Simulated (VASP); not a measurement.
# Driving VASP from ASE on SiC

Do ASE scripts that read SiC from different structure formats give one answer, and do several routes find one equilibrium volume? All runs use PBE. Left out of this account: 1 further run (fields: a reference on another mesh). The start is a computed cell from the Materials Project.

Calculated with VASP 6.6.1; PBE; plane waves and PAW (Si, C).

### Step 1. The starting structure

The structure is hexagonal, space group P6_3mc (No. 186). The conventional cell has a = 3.076 Å, b = 3.076 Å, c = 10.071 Å, α = 90.00°, β = 90.00°, γ = 120.00°. Nearest to Si lie 4 C at 1.88 to 1.89 Å. Si has 4 C at 1.88 to 1.89 Å nearest. Nearest to C lie 4 Si at 1.88 to 1.89 Å. C has 4 Si at 1.88 to 1.89 Å nearest. Farther neighbours are not listed.

Coordinates:

```xyz
8
Lattice="3.0757 0.0000 0.0000 -1.5378 2.6636 0.0000 0.0000 0.0000 10.0706" Properties=species:S:1:pos:R:3 pbc="T T T"
Si    1.5378    0.8879    9.4447
Si    0.0000    1.7758    4.4094
Si    0.0000    0.0000    6.9275
Si    0.0000    0.0000    1.8922
C     1.5378    0.8879    7.5510
C     0.0000    1.7758    2.5157
C     0.0000    0.0000    5.0400
C     0.0000    0.0000    0.0046
```

### Step 2. Total energy, forces and stress (PBE, through ASE)

A single point through ASE, with the structure read from an extended xyz file.

Input file run.py:

```python
import numpy as np
from ase.calculators.vasp import Vasp
from ase.io import read
from ase.dft.bandgap import bandgap

atoms = read('SiC.xyz')

calc = Vasp(
    xc='pbe',
    pp='PBE',
    prec='Accurate',
    encut=520,
    ediff=1e-06,
    nelm=100,
    ismear=-1,
    sigma=0.05,
    lreal=False,
    algo='Normal',
    nbands=24,
    lorbit=11,
    lwave=False,
    lcharg=False,
    kpar=8,
    isif=2,
    pp_version='64',
    setups={'Si': '', 'C': ''},
    kpts=(9, 9, 3),
    gamma=True,
    txt='vasp.out',
)
atoms.calc = calc

print("energy (eV):", round(atoms.get_potential_energy(), 6))
print("Fermi level (eV):", round(calc.get_fermi_level(), 4))
print("forces (eV/A):")
print(np.round(atoms.get_forces(), 4))
print("stress (GPa, Voigt, tension positive):", np.round(atoms.get_stress() * 160.21766, 3))
gap, p1, p2 = bandgap(calc, direct=False)
print("gap on the mesh (eV):", round(gap, 4))
```

Input file SiC.xyz:

```xyz
8
Lattice="3.0756941497 0.0000000000 0.0000000000 -1.5378470748 2.6636292679 0.0000000000 0.0000000000 0.0000000000 10.0706464800" Properties=species:S:1:pos:R:3 pbc="T T T"
Si     1.5378470902      0.8878764138      9.4446750347
Si    -0.0000000153      1.7757528541      4.4093517947
Si     0.0000000000      0.0000000000      6.9275411166
Si     0.0000000000      0.0000000000      1.8922178766
C      1.5378470902      0.8878764138      7.5509968137
C     -0.0000000153      1.7757528541      2.5156735737
C      0.0000000000      0.0000000000      5.0399562409
C      0.0000000000      0.0000000000      0.0046330009
```

Potentials, in the order of the species: Si and C (PBE family, release 64).

Launch:

```sh
$ export ASE_VASP_COMMAND="mpirun -np 8 vasp_std"
$ python run.py
```

Output:

```text
energy (eV): -60.230461
Fermi level (eV): 9.2341
forces (eV/A):
[[ 0.     -0.     -0.0049]
 [-0.      0.     -0.0049]
 [ 0.     -0.      0.0022]
 [-0.     -0.      0.0022]
 [-0.      0.      0.0056]
 [ 0.      0.      0.0056]
 [-0.      0.     -0.0028]
 [ 0.     -0.     -0.0028]]
stress (GPa, Voigt, tension positive): [-3.91  -3.91  -3.769 -0.    -0.    -0.   ]
gap on the mesh (eV): 2.3391
```

It took 9 s on 8 MPI ranks of Intel Xeon Platinum 8259CL at 2.50GHz (Skylake/Cascade Lake), shared host; peak memory 1.8 GiB; 60 s of CPU time.

The logs omit lines about the potential files and the build; timing stands in the text.

The INCAR that ASE wrote:

```
ENCUT = 520.000000
SIGMA = 0.050000
EDIFF = 1.00e-06
ALGO = Normal
GGA = PE
PREC = Accurate
ISIF = 2
ISMEAR = -1
KPAR = 8
LORBIT = 11
NBANDS = 24
NELM = 100
LCHARG = .FALSE.
LWAVE = .FALSE.
LREAL = .FALSE.
```

The KPOINTS that ASE wrote:

```
KPOINTS created by Atomic Simulation Environment
0
Gamma
9 9 3
0 0 0
```

vasp.out:

```text
[banner, memory and clock lines left out]
running    8 mpi-ranks, on    1 nodes
 distrk:  each k-point on    1 cores,    8 groups
 distr:  one band on    1 cores,    1 groups

 POSCAR found type information on POSCAR SiC
 POSCAR found :  2 types and       8 ions
|                                                                             |
|           W    W    AA    RRRRR   N    N  II  N    N   GGGG   !!!           |
|           W    W   A  A   R    R  NN   N  II  NN   N  G    G  !!!           |
|           W    W  A    A  R    R  N N  N  II  N N  N  G       !!!           |
|           W WW W  AAAAAA  RRRRR   N  N N  II  N  N N  G  GGG   !            |
|           WW  WW  A    A  R   R   N   NN  II  N   NN  G    G                |
|           W    W  A    A  R    R  N    N  II  N    N   GGGG   !!!           |
|                                                                             |
|     For optimal performance we recommend to set                             |
|       NCORE = 2 up to number-of-cores-per-socket                            |
|     NCORE specifies how many cores store one orbital (NPAR=cpu/NCORE).      |
|     This setting can greatly improve the performance of VASP for DFT.       |
|     The default, NCORE=1 might be grossly inefficient on modern             |
|     multi-core architectures or massively parallel machines. Do your        |
|     Unfortunately you need to use the default for GW and RPA                |
|     calculations (for HF NCORE is supported but not extensively tested      |
|     yet).                                                                   |
|                                                                             |

 LDA part: xc-table for (Slater+PW92), standard interpolation
 POSCAR, INCAR and KPOINTS ok, starting setup
 FFT: planning ... GRIDC
 FFT: planning ... GRID_SOFT
 FFT: planning ... GRID
 WAVECAR not read
 entering main loop
       N       E                     dE             d eps       ncg     rms          rms(c)
DAV:   1     0.783287789955E+02    0.78329E+02   -0.14654E+04  1152   0.121E+03
DAV:   2    -0.607710956344E+02   -0.13910E+03   -0.12976E+03  1576   0.200E+02
DAV:   3    -0.675926964956E+02   -0.68216E+01   -0.67793E+01  1520   0.434E+01
DAV:   4    -0.676844695977E+02   -0.91773E-01   -0.91677E-01  1520   0.586E+00
DAV:   5    -0.676863344649E+02   -0.18649E-02   -0.18646E-02  1528   0.787E-01    0.177E+01
DAV:   6    -0.604365945796E+02    0.72497E+01   -0.21314E+01  1480   0.209E+01    0.794E+00
DAV:   7    -0.602628030691E+02    0.17379E+00   -0.20874E+00  1600   0.670E+00    0.341E+00
DAV:   8    -0.602323802056E+02    0.30423E-01   -0.11847E-01  1392   0.173E+00    0.982E-01
DAV:   9    -0.602298935892E+02    0.24866E-02   -0.16775E-02  1496   0.729E-01    0.163E-01
DAV:  10    -0.602303817886E+02   -0.48820E-03   -0.13833E-03  1520   0.195E-01    0.779E-02
DAV:  11    -0.602304582432E+02   -0.76455E-04   -0.19791E-04  1472   0.911E-02    0.161E-02
DAV:  12    -0.602304603935E+02   -0.21503E-05   -0.82400E-06  1512   0.163E-02    0.574E-03
DAV:  13    -0.602304613237E+02   -0.93023E-06   -0.53727E-07  1072   0.441E-03
   1 F= -.60230461E+02 E0= -.60230461E+02  d E =-.487767E-10
```

OUTCAR, selected parts (step 2):

```text
ion  position               nearest neighbor table
   1  0.667  0.333  0.938-   8 1.88   8 1.88   8 1.88   5 1.89   3 3.08   3 3.08   3 3.08   4 3.08
                             4 3.08   4 3.08
   2  0.333  0.667  0.438-   7 1.88   7 1.88   7 1.88   6 1.89   4 3.08   4 3.08   4 3.08   3 3.08
                             3 3.08   3 3.08
   3  0.000  0.000  0.688-   5 1.88   5 1.88   5 1.88   7 1.89   1 3.08   1 3.08   1 3.08   2 3.08
                             2 3.08   2 3.08
   4  0.000  0.000  0.188-   6 1.88   6 1.88   6 1.88   8 1.89   2 3.08   2 3.08   2 3.08   1 3.08
                             1 3.08   1 3.08
   5  0.667  0.333  0.750-   3 1.88   3 1.88   3 1.88   1 1.89
   6  0.333  0.667  0.250-   4 1.88   4 1.88   4 1.88   2 1.89
   7  0.000  0.000  0.500-   2 1.88   2 1.88   2 1.88   3 1.89
   8  0.000  0.000  0.000-   1 1.88   1 1.88   1 1.88   4 1.89

  LATTYP: Found a hexagonal cell.
 ALAT       =     3.0756941497
 C/A-ratio  =     3.2742678530

 Subroutine GETGRP returns: Found 12 space group operations
 (whereof  6 operations were pure point group operations)

The static configuration has the point symmetry C_3v.
 The point group associated with its full space group is C_6v.

 Found     24 irreducible k-points:

   k-points           NKPTS =     24   k-points in BZ     NKDIM =     24   number of bands    NBANDS=     24

   dimension x,y,z NGX =    24 NGY =   24 NGZ =   80
   dimension x,y,z NGXF=    48 NGYF=   48 NGZF=  160

   ENCUT  =  520.0 eV  38.22 Ry    6.18 a.u.   5.72  5.72 18.72*2*pi/ulx,y,z

   NELECT =      32.0000    total number of electrons

 k-points in reciprocal lattice and weights: KPOINTS created by Atomic Simulation Env
   0.00000000  0.00000000  0.00000000       0.004
   0.11111111  0.00000000  0.00000000       0.025
   0.22222222  0.00000000  0.00000000       0.025
   0.33333333  0.00000000  0.00000000       0.025
   0.44444444  0.00000000  0.00000000       0.025
   0.11111111  0.11111111  0.00000000       0.025
   0.22222222  0.11111111  0.00000000       0.049
   0.33333333  0.11111111  0.00000000       0.049
   0.44444444  0.11111111  0.00000000       0.025
[...]
0.33333333  0.22222222  0.33333333       0.099
   0.33333333  0.33333333  0.33333333       0.016

 average (electrostatic) potential at core
       1 -80.3552       2 -80.3552       3 -80.3113       4 -80.3113       5 -44.7053
       6 -44.7053       7 -44.7678       8 -44.7678

 E-fermi :   9.2341

 k-point     1 :       0.0000    0.0000    0.0000
  band No.  band energies     occupation
    ...
     12       7.6281      2.00000
     13       7.6281      2.00000
     14       8.1576      2.00000
     15       8.2111      2.00000
     16       8.2111      2.00000
     17      13.3271      0.00000
     18      13.9064      0.00000
     19      14.5322      0.00000
     20      14.5509      0.00000
     21      15.2021      0.00000
    ...

 k-point     2 :       0.1111    0.0000    0.0000
  band No.  band energies     occupation
    ...
     12       7.2467      2.00000
     13       7.3355      2.00000
     14       7.4438      2.00000
     15       8.0134      2.00000
     16       8.1125      2.00000
     17      13.5974      0.00000
     18      14.2361      0.00000
     19      14.2779      0.00000
     20      14.8684      0.00000
     21      15.0966      0.00000
    ...

 k-point     3 :       0.2222    0.0000    0.0000
  band No.  band energies     occupation
    ...
     12       5.9330      2.00000
     13       6.6914      2.00000
     14       6.7368      2.00000
     15       7.5471      2.00000
     16       7.7692      2.00000
     17      12.3172      0.00000
     18      12.9063      0.00000
     19      13.5074      0.00000
     20      14.6264      0.00000
     21      15.1780      0.00000
    ...

  Total        2.0132499      2.0132499      1.9407789      0.0000000      0.0000000      0.0000000
  in kB       39.0961492     39.0961492     37.6888041      0.0000000      0.0000000      0.0000000
  external PRESSURE =      38.6270342 kB  Pullay stress =       0.0000000 kB

  energy-cutoff  :      520.00
  volume of cell :       82.50
      direct lattice vectors                 reciprocal lattice vectors
     3.075694150  0.000000000  0.000000000     0.325129857  0.187713811  0.000000000
    -1.537847075  2.663629268  0.000000000     0.000000000  0.375427621  0.000000000
     0.000000000  0.000000000 10.070646480     0.000000000  0.000000000  0.099298491

 POSITION                                       TOTAL-FORCE (eV/Angst)
 -----------------------------------------------------------------------------------
      1.53785      0.88788      9.44468         0.000000     -0.000000     -0.004881
     -0.00000      1.77575      4.40935        -0.000000      0.000000     -0.004881
      0.00000      0.00000      6.92754         0.000000     -0.000000      0.002157
      0.00000      0.00000      1.89222        -0.000000     -0.000000      0.002157
      1.53785      0.88788      7.55100        -0.000000      0.000000      0.005553
     -0.00000      1.77575      2.51567         0.000000      0.000000      0.005553
      0.00000      0.00000      5.03996        -0.000000      0.000000     -0.002828
      0.00000      0.00000      0.00463         0.000000     -0.000000     -0.002828
 -----------------------------------------------------------------------------------
    total drift:                               -0.000000     -0.000000      0.000084

  FREE ENERGIE OF THE ION-ELECTRON SYSTEM (eV)
  ---------------------------------------------------
  free  energy   TOTEN  =       -60.2304613237 eV

  energy  without entropy=      -60.2304613237  energy(sigma->0) =      -60.23046132

 total charge
# of ion       s       p       d       tot
------------------------------------------
    1        0.708   0.973   0.000   1.681
    2        0.708   0.973   0.000   1.681
    3        0.708   0.971   0.000   1.680
    4        0.708   0.971   0.000   1.680
    5        0.838   1.713   0.000   2.551
    6        0.838   1.713   0.000   2.551
    7        0.838   1.711   0.000   2.549
    8        0.838   1.711   0.000   2.549
--------------------------------------------------
tot          6.184  10.738   0.000  16.922

[... 3 further parts left out ...]
```

The gap is read on the k-mesh alone, so it is an upper bound where the band edges lie off the mesh. At this level the cell is under a pressure of 3.9 GPa, so at these settings it is away from equilibrium.

Numbers from this step:

```
SCF cycles                     : 13
electrons                      : 32
bands                          : 24
irreducible k-points           : 24
symmetry operations            : 12
free energy (TOTEN)            : -60.2305 eV
Fermi energy                   : 9.234 eV
pressure                       : 3.863 GPa
metallic                       : no
valence top at k               : 0, 0, 0
conduction bottom at k         : 0.4444, 0, 0
least direct gap at k          : 0.4444, 0, 0
gap on the k-mesh              : 2.339 eV
least direct gap on the k-mesh : 3.429 eV
```

The pressure is 3.86 GPa and the largest force 0.006 eV/Å, so the cell is not at a minimum at these settings.

### Step 3. Self-consistent run (PBE, through ASE)

The single point through ASE, with the structure read from a CIF with its space group. The mesh changes to 8×8×3, so this is no clean test of the format.

run.py: that of step 2 with these lines changed.

```diff
@@ -5,3 +5,3 @@
 
-atoms = read('SiC.xyz')
+atoms = read('SiC.cif')
 
@@ -26,3 +26,3 @@
     setups={'Si': '', 'C': ''},
-    kpts=(9, 9, 3),
+    kpts=(8, 8, 3),
     gamma=True,
```

Input file SiC.cif:

```cif
data_SiC
_cell_length_a 3.07569415
_cell_length_b 3.07569415
_cell_length_c 10.07064648
_cell_angle_alpha 90.00000000
_cell_angle_beta 90.00000000
_cell_angle_gamma 120.00000000
_space_group_name_H-M_alt 'P6_3mc'
_space_group_name_Hall 'P 6c -2c'
_space_group_IT_number 186
loop_
_space_group_symop_operation_xyz
'x,y,z'
'x-y,x,z+1/2'
'-y,x-y,z'
'-x,-y,z+1/2'
'-x+y,-x,z'
'y,-x+y,z+1/2'
'y,x,z+1/2'
'x,x-y,z'
'x-y,-y,z+1/2'
'-y,-x,z'
'-x,-x+y,z+1/2'
'-x+y,y,z'
loop_
_atom_site_label
_atom_site_type_symbol
_atom_site_symmetry_multiplicity
_atom_site_Wyckoff_symbol
_atom_site_fract_x
_atom_site_fract_y
_atom_site_fract_z
_atom_site_occupancy
Si1 Si 2 b 0.6666666667 0.3333333333 0.9378419800 1
Si2 Si 2 a 0.0000000000 0.0000000000 0.6878943800 1
C1 C 2 b 0.6666666667 0.3333333333 0.7498025900 1
C2 C 2 a 0.0000000000 0.0000000000 0.5004600500 1
```

Output:

```text
energy (eV): -60.228888
Fermi level (eV): 9.2393
forces (eV/A):
[[-0.     -0.     -0.0044]
 [ 0.      0.     -0.0044]
 [ 0.     -0.      0.0026]
 [-0.     -0.      0.0026]
 [-0.      0.      0.005 ]
 [ 0.     -0.      0.005 ]
 [ 0.     -0.     -0.0032]
 [-0.     -0.     -0.0032]]
stress (GPa, Voigt, tension positive): [-3.916 -3.916 -3.762 -0.    -0.    -0.   ]
gap on the mesh (eV): 2.2249
```

Run time: 8.8 s. Hardware: 8 MPI ranks; peak memory 1.7 GiB.

ASE turned this into the INCAR:

```
ENCUT = 520.000000
SIGMA = 0.050000
EDIFF = 1.00e-06
ALGO = Normal
GGA = PE
PREC = Accurate
ISIF = 2
ISMEAR = -1
KPAR = 8
LORBIT = 11
NBANDS = 24
NELM = 100
LCHARG = .FALSE.
LWAVE = .FALSE.
LREAL = .FALSE.
```

The KPOINTS that ASE wrote:

```
KPOINTS created by Atomic Simulation Environment
0
Gamma
8 8 3
0 0 0
```

vasp.out:

```text
[banner, memory and clock lines left out]
running    8 mpi-ranks, on    1 nodes
 distrk:  each k-point on    1 cores,    8 groups
 distr:  one band on    1 cores,    1 groups

 POSCAR found type information on POSCAR SiC
 POSCAR found :  2 types and       8 ions
 [... a notice as in an earlier step ...]

 LDA part: xc-table for (Slater+PW92), standard interpolation
 POSCAR, INCAR and KPOINTS ok, starting setup
 FFT: planning ... GRIDC
 FFT: planning ... GRID_SOFT
 FFT: planning ... GRID
 WAVECAR not read
 entering main loop
       N       E                     dE             d eps       ncg     rms          rms(c)
DAV:   1     0.743115907055E+02    0.74312E+02   -0.14593E+04   960   0.121E+03
DAV:   2    -0.609334208402E+02   -0.13525E+03   -0.12659E+03  1336   0.196E+02
DAV:   3    -0.675973371550E+02   -0.66639E+01   -0.66244E+01  1280   0.428E+01
DAV:   4    -0.676842728012E+02   -0.86936E-01   -0.86872E-01  1224   0.573E+00
DAV:   5    -0.676860219004E+02   -0.17491E-02   -0.17487E-02  1272   0.759E-01    0.177E+01
DAV:   6    -0.604363659383E+02    0.72497E+01   -0.21318E+01  1224   0.209E+01    0.794E+00
DAV:   7    -0.602612641931E+02    0.17510E+00   -0.20616E+00  1352   0.669E+00    0.341E+00
DAV:   8    -0.602307252277E+02    0.30539E-01   -0.11633E-01  1208   0.172E+00    0.982E-01
DAV:   9    -0.602283188807E+02    0.24063E-02   -0.16479E-02  1240   0.725E-01    0.163E-01
DAV:  10    -0.602288079418E+02   -0.48906E-03   -0.13817E-03  1216   0.194E-01    0.777E-02
DAV:  11    -0.602288844821E+02   -0.76540E-04   -0.20180E-04  1232   0.915E-02    0.160E-02
DAV:  12    -0.602288866686E+02   -0.21864E-05   -0.83141E-06  1216   0.166E-02    0.575E-03
DAV:  13    -0.602288875676E+02   -0.89907E-06   -0.51755E-07   920   0.433E-03
   1 F= -.60228888E+02 E0= -.60228888E+02  d E =-.500929E-10
```

From OUTCAR (step 3):

```text
  LATTYP: Found a hexagonal cell.
 ALAT       =     3.0756941500
 C/A-ratio  =     3.2742678527

 Found     20 irreducible k-points:

   k-points           NKPTS =     20   k-points in BZ     NKDIM =     20   number of bands    NBANDS=     24

   NELECT =      32.0000    total number of electrons

 E-fermi :   9.2393

 k-point     1 :       0.0000    0.0000    0.0000
  band No.  band energies     occupation
    ...
     12       7.6284      2.00000
     13       7.6284      2.00000
     14       8.1579      2.00000
     15       8.2115      2.00000
     16       8.2115      2.00000
     17      13.3273      0.00000
     18      13.9065      0.00000
     19      14.5324      0.00000
     20      14.5510      0.00000
     21      15.2021      0.00000
    ...

 k-point     2 :       0.1250    0.0000    0.0000
  band No.  band energies     occupation
    ...
     12       7.1877      2.00000
     13       7.2670      2.00000
     14       7.2686      2.00000
     15       7.9746      2.00000
     16       8.0821      2.00000
     17      13.4785      0.00000
     18      14.1431      0.00000
     19      14.2368      0.00000
     20      14.9150      0.00000
     21      15.1668      0.00000
    ...

  Total        2.0165775      2.0165775      1.9371753      0.0000000      0.0000000      0.0000000
  in kB       39.1607701     39.1607701     37.6188255      0.0000000      0.0000000      0.0000000
  external PRESSURE =      38.6467886 kB  Pullay stress =       0.0000000 kB

 POSITION                                       TOTAL-FORCE (eV/Angst)
 -----------------------------------------------------------------------------------
      1.53785      0.88788      9.44468        -0.000000     -0.000000     -0.004443
      0.00000      1.77575      4.40935         0.000000      0.000000     -0.004443
      0.00000      0.00000      6.92754         0.000000     -0.000000      0.002642
      0.00000      0.00000      1.89222        -0.000000     -0.000000      0.002642
      1.53785      0.88788      7.55100        -0.000000      0.000000      0.005011
      0.00000      1.77575      2.51567         0.000000     -0.000000      0.005011
      0.00000      0.00000      5.03996         0.000000     -0.000000     -0.003210
      0.00000      0.00000      0.00463        -0.000000     -0.000000     -0.003210
 -----------------------------------------------------------------------------------
    total drift:                               -0.000000     -0.000000      0.000088

  FREE ENERGIE OF THE ION-ELECTRON SYSTEM (eV)
  ---------------------------------------------------
  free  energy   TOTEN  =       -60.2288875676 eV

  energy  without entropy=      -60.2288875676  energy(sigma->0) =      -60.22888757

[... 7 parts as in an earlier step ...]

[... 6 further parts left out ...]
```

Numbers from this step:

```
irreducible k-points           : 20
free energy (TOTEN)            : -60.2289 eV
Fermi energy                   : 9.239 eV
pressure                       : 3.865 GPa
conduction bottom at k         : 0.5, 0, 0
least direct gap at k          : 0.5, 0, 0
gap on the k-mesh              : 2.225 eV
least direct gap on the k-mesh : 3.347 eV
```

The energy lies +0.20 meV an atom from the first script, on another mesh.

(Continued in part 2 of 3.)

[Lines on the potential files, build, host, timing and source positions are cut from VASP's logs without a mark.]

[Logs are printed without paths, hosts, clocks, repeated set-up lines and the standing remarks that a program may print on its own settings, such as how far it seeks lower states.]

[Hosts, paths, dates, database ids (printed as entryN), source tags and the programs' standing remarks are cut or masked in the printed files.]

[A measured line is paired with the nearest computed mode of its activity, which favours agreement.]

[In band tables of VASP the shares of atoms and orbitals are scaled to a sum of 1 inside the atoms' spheres.]
